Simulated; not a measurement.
## A plane-wave run on ScRu

input.yaml

```yaml
crystal:
  lattice:
    - [3.180115, 0.0, 0.0]
    - [0.0, 3.180115, 0.0]
    - [0.0, 0.0, 3.180115]
  atoms:
    - { symbol: Ru, position: [0.5, 0.5, 0.5] }
    - { symbol: Sc, position: [0.0, 0.0, 0.0] }
  symmetry: { tolerance: 0.0003 }
kpoints:
  mp_grid: { grid: [11, 11, 11], shift: [0, 0, 0] }
  band_path:
    path:
      - [0.0, 0.0, 0.0]
      - [0.0, 0.5, 0.0]
      - [0.5, 0.5, 0.0]
      - [0.0, 0.0, 0.0]
      - [0.5, 0.5, 0.5]
      - [0.0, 0.5, 0.0]
      - [0.5, 0.5, 0.5]
      - [0.5, 0.5, 0.0]
    npoints: 20
magnetization:
  spin_polarized: false
scf:
  occupations: { method: fermi_dirac }
  lower_state_search: "off"
  max_iter: 200
hamiltonian:
  pseudopotentials: { kind: paw }
  xc: pbesol
basis:
  ecutwfc: 420
  fft_grid_basis: typed
output:
  forces: true
  stress: true
  eigenvalues: true
  bader: true
  populations: true
  elf: true
  write_potential: true
  volumetric_format: npy
  dos:
    e_range: [-12, 8]
    de: 0.05
    projected: { site_lists: { Ru: [Ru], Sc: [Sc] } }
checkpoint:
  read: saved_state
```

Launched with:

```sh
dft run input.yaml --threads 1 --pin off --max-ram 2560MiB --backend cpu --events-out ev --progress --plain --runs-dir out
```

The run starts from an earlier solution of this cell. 

Parts of the output:

```
SCF iter   1: F=—  Δρ=3.46e-3  dr2=2.48e-3
SCF iter   2: F=—  Δρ=1.48e-3  dr2=4.93e-4
SCF iter   3: F=—  Δρ=4.10e-4  dr2=3.45e-5
SCF iter   4: F=—  Δρ=2.38e-5  dr2=7.59e-8
SCF iter   5: F=-7928.8957 eV  Δρ=3.32e-6  dr2=1.81e-9
SCF iter   6: F=-7928.8957 eV  Δρ=7.28e-7  dr2=5.81e-11
Free energy (F): -7928.8957 eV
Harris-Foulkes:  -7928.8957 eV  (|F-HF|=1.46e-11)
Internal energy: -7928.8398 eV  (E = F + TS)
E sigma→0 (E₀):  -7928.8677 eV
Entropy (-TS):   -0.0558 eV (-27.925 meV/atom)
Fermi energy:    16.4784 eV
--- Per-component energies (eV) ---
  E_band       = -224.3179
  E_kinetic    = 781.5768
  E_local      = -2180.0860  (includes V_loc(G=0)·N_el)
  E_nonlocal   = 430.5168
  E_hartree    = 726.7060
  E_xc         = -294.3869
  E_vxc        = -369.3349  (∫ρ·V_xc dr)
  E_paw        = -4332.7326  (= ΣΔE_a)
  E_vpaw       = -340.4028  (= ΣTr[D̂ρ^β])
  E_aug_tail   = -0.0002  (compensation charges beyond the density's cutoff)
  E_ewald      = -3060.8161
  E_core_change = 0.3823  (= ΣΔE_core)
  E_smearing   = -0.0558  (= −TS)
--- Stress (GPa, compression-positive) ---
       -1.6986       0.0000       0.0000
        0.0000      -1.6986       0.0000
        0.0000       0.0000      -1.6986
  P = ⅓ Tr σ = -1.6986 GPa (-16.986 kbar)
--- Löwdin populations: 2 sites ---
  site symbol       q [e]
     0     Ru     16.3060
     1     Sc     10.5672
  spilling = 0.0047 (of n_electrons = 27.0000)
--- Bader charges: 2 sites ---
  site symbol  charge [e]  shift [e]
     0     Ru     -1.3556     0.0003
     1     Sc      1.3556     0.0003
```

Origin: a known structure type with other elements, at an estimated volume, so it need not be a known compound.

The run behind this (2 atoms in its input) needed 33 s of wall time on one thread (processor not recorded). The program was a development build.
